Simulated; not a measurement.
# Br started on an O site in monoclinic HfO2, 96 atoms, charge −1

All numbers below come from an electronic-structure code, DFT, PBEsol, PAW, plane waves.

Command:

```sh
dft run in.yaml --threads 8 --pin off --max-ram 118750MiB --runs-dir r --events-out ev --progress --plain --backend cuda --devices 0, --max-vram 170GiB
```

The input less its lattice and atoms (starting moments on atoms near the defect: 2 μB in all):

```yaml
crystal:
  symmetry: { detect: false }
kpoints:
  mp_grid: { grid: [1, 1, 1], shift: [0.25, 0.25, 0.25] }
hamiltonian:
  xc: pbesol
total_charge: -1
magnetization:
  spin_polarized: true
scf:
  occupations: { method: fermi_dirac, width: 0.01 }
relax:
  f_tol: 0.03
  max_steps: 80
  escape_saddle: false
  adjacent_minimum: "off"
output:
  forces: true
  eigenvalues: true
  populations: true
  charged_corrections: { epsilon: 18 }
```

Start:

```
Hf O Br
1.0
    10.19203    0.00000   -0.02812
     0.00000   10.35305    0.00000
    -1.73065    0.00000   10.39827
Hf O Br
32 63 1
Direct
  0.13841 0.02296 0.10232
  0.13526 0.02233 0.60294
  0.13680 0.52032 0.10462
  0.13854 0.51693 0.60103
  0.63895 0.02344 0.10522
  0.63855 0.02208 0.60392
  0.63717 0.52077 0.10500
  0.64014 0.52038 0.60744
  0.36217 0.27184 0.14706
  0.36001 0.27087 0.64717
  0.35681 0.77182 0.14298
  0.36074 0.77025 0.64574
  0.86130 0.27301 0.14584
  0.86077 0.26867 0.64322
  0.86218 0.77328 0.14463
  0.86506 0.77223 0.64750
  0.35879 0.47596 0.39545
  0.36520 0.47835 0.89677
  0.36409 0.98104 0.39837
  0.36290 0.97729 0.89367
  0.85825 0.48272 0.39655
  0.86416 0.47686 0.89781
  0.86464 0.97734 0.39583
  0.86028 0.97678 0.89554
  0.14074 0.22848 0.35157
  0.13666 0.22973 0.85496
  0.13743 0.72824 0.35352
  0.13822 0.72751 0.85454
  0.63870 0.22867 0.35350
  0.63732 0.22579 0.85361
  0.63896 0.72894 0.35080
  0.63949 0.72504 0.85644
  0.03388 0.16977 0.17153
  0.03142 0.16755 0.67121
  0.03599 0.66935 0.16964
  0.03639 0.66868 0.66826
  0.53721 0.17122 0.17164
  0.53470 0.16826 0.66918
  0.53594 0.67018 0.17217
  0.53772 0.66711 0.67048
  0.46436 0.41874 0.08008
  0.46653 0.91987 0.08051
  0.46628 0.91968 0.58292
  0.96256 0.41951 0.08074
  0.96215 0.41919 0.57937
  0.96242 0.91911 0.07761
  0.96451 0.91743 0.57913
  0.46299 0.33032 0.32839
  0.46518 0.33418 0.82708
  0.46407 0.83069 0.33032
  0.46410 0.83122 0.83025
  0.96509 0.33209 0.32895
  0.96125 0.33160 0.82554
  0.96765 0.83263 0.33133
  0.96638 0.83152 0.83059
  0.03522 0.08303 0.42031
  0.03545 0.07980 0.92028
  0.03156 0.58177 0.42053
  0.03258 0.58056 0.91831
  0.53346 0.07710 0.41890
  0.53776 0.08262 0.91831
  0.53294 0.58130 0.41940
  0.53551 0.58298 0.91985
  0.22481 0.37528 0.23645
  0.22614 0.38051 0.74117
  0.22316 0.87983 0.23930
  0.22390 0.88088 0.73976
  0.72563 0.37823 0.23709
  0.72207 0.37782 0.73688
  0.72645 0.87830 0.23848
  0.72169 0.87842 0.73852
  0.27471 0.13219 0.00364
  0.27658 0.12931 0.50919
  0.27659 0.62921 0.01037
  0.27758 0.63024 0.51319
  0.77696 0.13044 0.01213
  0.77830 0.12622 0.51429
  0.77334 0.62879 0.01203
  0.77899 0.62608 0.51170
  0.27759 0.11956 0.26028
  0.27271 0.11609 0.76002
  0.28050 0.61760 0.26070
  0.27690 0.62003 0.76172
  0.77287 0.11949 0.25982
  0.77505 0.12278 0.75977
  0.77739 0.62163 0.25979
  0.77349 0.62345 0.75701
  0.21985 0.37141 0.49014
  0.22335 0.37274 0.98540
  0.22288 0.87102 0.49032
  0.22290 0.87054 0.98872
  0.72390 0.37431 0.49157
  0.72185 0.36915 0.98827
  0.72404 0.87174 0.49145
  0.72374 0.87032 0.99172
  0.46365 0.41769 0.58088
```

Steps:

```
 step  energy less the first (eV)  largest force component (eV/Å)
start                       0.000                          11.848
    1                      -5.025                           4.591
    2                      -7.007                           1.014
    3                      -7.422                           0.568
    4                      -7.599                           0.391
    5                      -7.737                           0.237
    6                      -7.809                           0.206
    7                      -7.823                           0.065
    8                      -7.824                           0.018
```

End:

```
Hf O Br
1.0
    10.19203    0.00000   -0.02812
     0.00000   10.35305    0.00000
    -1.73065    0.00000   10.39827
Hf O Br
32 63 1
Direct
  0.13774 0.02019 0.10383
  0.13201 0.01345 0.60207
  0.13716 0.52075 0.10141
  0.13809 0.52130 0.60220
  0.63826 0.02157 0.10298
  0.63732 0.02223 0.60315
  0.63732 0.52130 0.10263
  0.67445 0.54213 0.59546
  0.36143 0.27129 0.14590
  0.34479 0.24546 0.65388
  0.36073 0.77042 0.14488
  0.36455 0.77147 0.64595
  0.86132 0.27109 0.14537
  0.86092 0.27061 0.64590
  0.86028 0.76922 0.14309
  0.85732 0.77224 0.64382
  0.35886 0.48429 0.38862
  0.36016 0.47553 0.89516
  0.36135 0.97720 0.39483
  0.36123 0.97377 0.89859
  0.86059 0.47725 0.39409
  0.85956 0.47718 0.89498
  0.85893 0.97799 0.39289
  0.85985 0.97799 0.89453
  0.13768 0.22741 0.35317
  0.13558 0.22824 0.85685
  0.13630 0.72802 0.35317
  0.13647 0.72683 0.85116
  0.63986 0.23026 0.35479
  0.63533 0.22927 0.85510
  0.64146 0.73091 0.35251
  0.63782 0.72860 0.85071
  0.03633 0.16905 0.16778
  0.03744 0.16904 0.66845
  0.03628 0.66958 0.16714
  0.03540 0.66779 0.66785
  0.53566 0.17100 0.16864
  0.53129 0.17423 0.66830
  0.53507 0.67059 0.16831
  0.54775 0.69002 0.66488
  0.46011 0.42415 0.08459
  0.46314 0.92053 0.08266
  0.45927 0.92707 0.58167
  0.96259 0.41906 0.07945
  0.96289 0.42033 0.58001
  0.96285 0.91918 0.07948
  0.95876 0.92091 0.57644
  0.46479 0.33334 0.33505
  0.45192 0.30806 0.85157
  0.46317 0.82916 0.33039
  0.46086 0.82541 0.83427
  0.96566 0.32759 0.32758
  0.96475 0.32828 0.83162
  0.96256 0.82833 0.32832
  0.96543 0.83408 0.82833
  0.03419 0.07834 0.41690
  0.03473 0.07950 0.92029
  0.04467 0.57103 0.41443
  0.03623 0.57823 0.91853
  0.53402 0.08249 0.41876
  0.53877 0.07209 0.91672
  0.54224 0.58119 0.42277
  0.53563 0.57602 0.91542
  0.22354 0.38012 0.23936
  0.21810 0.37413 0.74071
  0.22308 0.87848 0.23931
  0.22232 0.87604 0.73962
  0.72246 0.37861 0.23843
  0.72962 0.38243 0.74062
  0.72334 0.87916 0.23772
  0.72266 0.88318 0.74144
  0.27607 0.12809 0.01148
  0.27097 0.12137 0.50958
  0.27609 0.62792 0.00844
  0.27781 0.63255 0.50578
  0.77487 0.12983 0.00865
  0.77560 0.12968 0.50885
  0.77487 0.62797 0.00649
  0.80701 0.64046 0.49087
  0.27680 0.12107 0.26053
  0.27011 0.11157 0.76336
  0.27731 0.62115 0.25669
  0.27345 0.61923 0.75951
  0.77569 0.12099 0.25834
  0.77331 0.12237 0.75828
  0.77512 0.61960 0.25206
  0.79075 0.62512 0.76309
  0.23360 0.36473 0.49000
  0.22142 0.36964 0.99166
  0.22179 0.86957 0.48868
  0.22275 0.86908 0.99047
  0.72154 0.36961 0.49227
  0.72011 0.37037 0.98997
  0.71788 0.87860 0.48679
  0.72303 0.86985 0.98990
  0.45926 0.45655 0.64087
```

The run converged.

Time: 19 s of wall time on one NVIDIA GB200 with 8 processor threads, on a host shared with other runs; peak host memory 2.3 GiB.

(1) How much energy did the relaxation gain, and which atom moved most?

The moment started at 2 μB and ended at 0.0 μB; no other spin state is shown. The program warned that the state may not be the lowest. The one k point has no symmetry partners, which can distort the end along one axis.

Results:

(1) 7.82 eV in 8 steps, from a start with small random displacements; atom 96 (Br) moved 0.76 Å, the median atom 0.05 Å (drift of the whole cell removed).
